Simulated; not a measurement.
**Relaxing Sc₃Mo**

Method: DFT PBE, scalar-relativistic, plane waves, PAW. Cutoff 420 eV, Γ-centred k mesh, Gaussian smearing, no spin polarisation in the final step.

Sc₃Mo was placed on the BiF3 (D0_3) structure type (Fm-3m, No. 225), with Mo in place of Bi, Sc in place of F, at a guessed volume.

```
Sc Mo
1.0
     0.00000    3.46213    3.46213
     3.46213    0.00000    3.46213
     3.46213    3.46213    0.00000
Sc Mo
3 1
Direct
  0.50000 0.50000 0.50000
  0.25000 0.25000 0.25000
  0.75000 0.75000 0.75000
  0.00000 0.00000 0.00000
```

Cell and atoms relax at zero pressure; the relaxation can't lower the symmetry of the start.

Energies over the elements count from the elements' standard structures at the same level, with no empirical corrections.

(1) What does it relax into?

(2) What are its volume, energy, density and gap?

Results:

(1) It keeps Fm-3m (No. 225). The result has the BiF3 (D0_3) structure. Conventional cell: a = 6.897 Å. Around Sc on Wyckoff site b (1 atom of the primitive cell) lie 8 Sc at 2.99 Å and 6 Mo at 3.45 Å; around Sc on Wyckoff site c (2 atoms of the primitive cell) lie 4 Mo at 2.99 Å, 4 Sc at 2.99 Å and 6 Sc at 3.45 Å; around Mo lie 8 Sc at 2.99 Å and 6 Sc at 3.45 Å.

Space group Fm-3m (No. 225). a = 6.897 Å, b = 6.897 Å, c = 6.897 Å, α = 90.00°, β = 90.00°, γ = 90.00°
```tsv
atom	site	symmetry	x	y	z
Sc	4b	m-3m	0.5000	0.0000	0.0000
Sc	8c	-43m	0.2500	0.7500	0.7500
Mo	4a	m-3m	0.0000	0.0000	0.0000
```

(2) The volume per atom is 20.50 Å³, the density is 4.67 g/cm³ and the energy over the elements is 0.19 eV/atom. The gap on the 12×12×12 mesh is 0 eV (a metal).

The final run used a 12×12×12 mesh on its 4-atom cell and 0.10 eV smearing. For metals, differences of a few meV/atom aren't resolved. Symmetry constrained the relaxation, so the result can be a saddle point. The steps took roughly 50 core-seconds in all.

Cost: 2 runs of about 0.77 core-minutes in all, on Arm Neoverse V1 (shared hosts).